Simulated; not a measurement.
Computed with DFT PBE, scalar-relativistic, plane waves, PAW. All cells share a 420 eV cutoff and Γ-centred k meshes spaced at most about 0.3 Å⁻¹ (about 0.25 or finer for metals, 2π included). No spin polarisation.

Each guess is relaxed in cell and atoms at zero pressure, on a coarse mesh first where it starts far from rest and then on a converged one. The steps can't lower the symmetry of the start, but it can rise. Energies are static (0 K, no zero-point motion).

Two unrelaxed guesses for NbPdSe4:

A.

```
Nb Pd Se
1.0
     3.25383    0.00000    0.00000
     0.00000    3.25383    0.00000
     0.00000    0.00000   12.26143
Nb Pd Se
1 1 4
Direct
  0.00000 0.00000 0.50000
  0.00000 0.00000 0.00000
  0.50000 0.50000 0.36453
  0.50000 0.50000 0.86434
  0.50000 0.50000 0.13566
  0.50000 0.50000 0.63547
```

B.

```
Nb Pd Se
1.0
     3.61296    0.00000    0.00000
    -1.80648    3.12892    0.00000
     0.00000    0.00000   13.67705
Nb Pd Se
1 1 4
Direct
  0.00000 0.00000 0.50000
  0.00000 0.00000 0.00000
  0.33333 0.66667 0.87803
  0.33333 0.66667 0.37132
  0.66667 0.33333 0.62868
  0.66667 0.33333 0.12197
```

Question: Do they relax into the same structure? If not, which is lower?

Answer: No. B ends lower, by 279 meV/atom. A: P4/mmm at 21.6 Å³/atom → P4/mmm at 23.3 Å³/atom; B: P-3m1 at 25.8 Å³/atom → P-3m1 at 24.9 Å³/atom. Counting Se atoms around Nb and Pd (those within 1.25 times the shortest such distance or 1.15 times the sum of covalent radii), the end of A has Nb 8, Pd 8 and the end of B has Nb 6, Pd 6. End of A. Conventional cell: a = 3.121 Å, c = 14.346 Å. Nb is surrounded by 8 Se at 2.73 Å and 4 Nb at 3.12 Å; Pd is surrounded by 8 Se at 2.77 Å and 4 Pd at 3.12 Å; Se on its first site is surrounded by 4 Nb at 2.73 Å and 5 Se at 3.12–3.22 Å; 1 more site not described. End of B. Conventional cell: a = 3.607 Å, c = 13.235 Å. Nb has 6 Se at 2.64 Å; Pd has 6 Se at 2.50 Å; around Se on its first site lie 3 Pd at 2.50 Å; 1 more site not described.

Ends held by symmetry can be saddle points. No dispersion correction is applied, so the spacing and binding between layers, chains or molecules are poorly described (P-3m1, P4/mmm), and this can change margins and order among such cells. In P-3m1, P4/mmm an odd number of electrons in the primitive cell allows no gap without spin; a larger cell or a magnetic state could open one. A magnetic state wasn't ruled out in cells without spin, among them P-3m1, P4/mmm.
